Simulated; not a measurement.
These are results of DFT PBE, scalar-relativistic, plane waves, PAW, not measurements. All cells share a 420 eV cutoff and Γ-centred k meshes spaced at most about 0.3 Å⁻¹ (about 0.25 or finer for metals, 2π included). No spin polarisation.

All energies are static (0 K, no zero-point motion).

**Question.** Which of these relaxed structures of Ge2As3 is the lowest in energy?
A.

```
CELL_PARAMETERS angstrom
4.58424 0.00000 0.00000
-2.29212 3.97007 0.00000
0.00000 0.00000 7.87334
ATOMIC_POSITIONS crystal
Ge 0.00000 0.00000 0.20007
Ge 0.00000 0.00000 0.79993
As 0.33333 0.66667 0.00000
As 0.66667 0.33333 0.00000
As 0.00000 0.00000 0.50000
```

B.

```
CELL_PARAMETERS angstrom
6.24460 0.00000 0.00000
0.00000 6.24460 0.00000
0.00000 0.00000 6.24460
ATOMIC_POSITIONS crystal
Ge 0.25000 0.25000 0.25000
Ge 0.25000 0.75000 0.75000
Ge 0.75000 0.75000 0.25000
Ge 0.75000 0.25000 0.75000
As 0.00000 0.50000 0.50000
As 0.00000 0.50000 0.00000
As 0.50000 0.00000 0.50000
As 0.00000 0.00000 0.50000
As 0.50000 0.00000 0.00000
As 0.50000 0.50000 0.00000
```

C.

```
CELL_PARAMETERS angstrom
4.80341 0.00000 0.00000
1.47041 4.91361 0.00000
2.33029 0.02486 5.18620
ATOMIC_POSITIONS crystal
Ge 0.79583 0.69050 0.71383
Ge 0.36393 0.46899 0.41675
As 0.34893 0.48194 0.97545
As 0.53221 0.92771 0.41258
As 0.95910 0.93086 0.98139
```

**Answer.** C. The next of these, B, lies 289 meV/atom higher. Forms: C P1; B Pn-3m; A P6/mmm. Counting As atoms around Ge (those within 1.25 times the shortest such distance or 1.15 times the sum of covalent radii, 1.27 where that leaves under three; a plus sign parts nearer from farther groups; a slash parts the counts of unlike sites): C has Ge 3/3+1; B has Ge 6; A has Ge 1. C holds Ge–Ge pairs (shortest 2.55 Å) and As–As units of three or more atoms (shortest 2.47 Å) (bonds between like non-metal atoms; other contacts aren't counted). Origin: A and B, invented; C, invented, then shaken at random and relaxed again. Even the lowest of the cells shown lies +0.09 eV/atom against the elements.

No dispersion correction is applied, so the spacing and binding between layers, chains or molecules are poorly described (P6/mmm), and this can change margins and order among such cells. In P1, P6/mmm an odd number of electrons in the primitive cell allows no gap without spin; a larger cell or a magnetic state could open one. Cells relaxed within their symmetry can be saddle points. Some candidate types were left out of the draw beforehand, so a known form may be missing.
